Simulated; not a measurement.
**Notes on CsI**

```
CELL_PARAMETERS angstrom
4.50713 0.00000 0.00000
0.00000 4.50713 0.00000
0.00000 0.00000 4.50713
ATOMIC_POSITIONS crystal
Cs 0.00000 0.00000 0.00000
I 0.50000 0.50000 0.50000
```

The numbers come from plane-wave PAW DFT: r2SCAN, no spin polarisation, 500 eV, 6×6×6 Γ-centred k points, cold occupations (width 0.0101 eV). Nothing was relaxed.

(1) Describe some of the short contacts.

(2) Is it stable against the elements?

(3) How is the charge shared?

(4) Is there a gap, and of what kind?

(5) What does the stress say?

Origin: a known structure type with other elements, at an estimated volume, so it need not be a known compound. Caveats: no spin-orbit coupling, which can shift this gap by tenths of an eV.

## Answers

(1) Cs–I at 3.90 Å: least valence density 0.06 e/Å³ and ELF 0.04 there, a closed-shell (ionic or weak) contact. Cs–Cs at 4.51 Å: least valence density 0.01 e/Å³ and ELF 0.00 there, so no covalent bond. I–I at 4.51 Å: least valence density 0.03 e/Å³ and ELF 0.03 there, so no covalent bond. These are pseudo-fields; inside the PAW spheres they differ from the all-electron ones.

(2) -1.77 eV an atom against the elements' usual phases (free molecules for gases, crystals otherwise, with no correction for O₂ or N₂), so it is bound against them; other compounds may still compete. Relaxing would lower it.

(3) Bader charges in e: Cs +0.81, I -0.81. In the mean Cs gives up most and I takes most.

(4) The gap is 4.56 eV, indirect (the least direct gap found is 4.64 eV). A semilocal functional usually gives too small a gap.

(5) The pressure is 1.0 GPa (compression positive), so with the atoms held at these fractions the cell would first expand.

The run behind this (2 atoms in its input) needed 11 s of wall time on one thread (processor not recorded). The program was a development build.
